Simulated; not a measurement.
Relaxed sheet of HfIBr (a trial structure of the 1T type), cell area A = 10.847 Å²:

```
CELL_PARAMETERS angstrom
3.53909 0.00000 0.00000
-1.76955 3.06494 0.00000
0.00000 0.00000 32.00000
ATOMIC_POSITIONS crystal
Hf 0.00000 0.00000 0.50196
Br 0.33333 0.66667 0.56078
I 0.66667 0.33333 0.43726
```

Computed with DFT PBE+D3(BJ), scalar-relativistic, plane waves, PAW. Settings: cutoff 420 eV, Γ-centred mesh 15×15×1 on the computed 3-atom cell, Gaussian smearing of 0.10 eV; no spin polarisation. No periodic images along c.

Under strain along x with y held, atoms relaxed, stress positive in compression; ΔE is the free energy at this smearing, of which the stress is the derivative:

```csv
strain (%),σxx (N/m),σyy (N/m),ΔE (meV/cell),thickness (Å)
-2,1.816,0.295,11.86,3.982
+2,-1.459,-0.274,10.21,3.922
```

Problem. Which in-plane elastic constants follow from the stresses?

Solution. Central differences over Δε = 0.04 give C11 = 81.9 N/m from the stress along the strain and C12 = 14.2 N/m from the stress across it. The sheet is hexagonal, so C22 = C11: Poisson's ratio is C12/C11 = 0.17, Young's modulus (C11² − C12²)/C11 = 79 N/m and the shear modulus (C11 − C12)/2 = 33.8 N/m.

Problem. Do the energies agree?

Solution. The second difference [ΔE(−ε) + ΔE(+ε)]/(A·ε²) = (11.86 + 10.21) meV/(10.847 Å² × 0.0004) × 16.02 N/m per eV/Å² = 81.5 N/m should equal C11 = 81.9 N/m; they differ by 0.5 %, so the two routes agree. The stress in compression and in tension differ in size because of the third-order constants.

Problem. The unstrained thickness between the outer atoms is 3.953 Å. How does it respond?

Solution. d ln t/dε = (3.922 − 3.982)/(3.953 × 0.04) = -0.38: the sheet thins as it is stretched, as its bonds turn towards the plane.

Wall-clock times with 3 atoms in the input, where recorded: PBE+D3(BJ) cell relaxation, 1.9 min; PBE+D3(BJ) relaxation (3 runs), 3.5 to 4.2 min each. They ran on one thread (processor not recorded). The times give a sense of scale, and aren't a controlled comparison. The program was a development build.
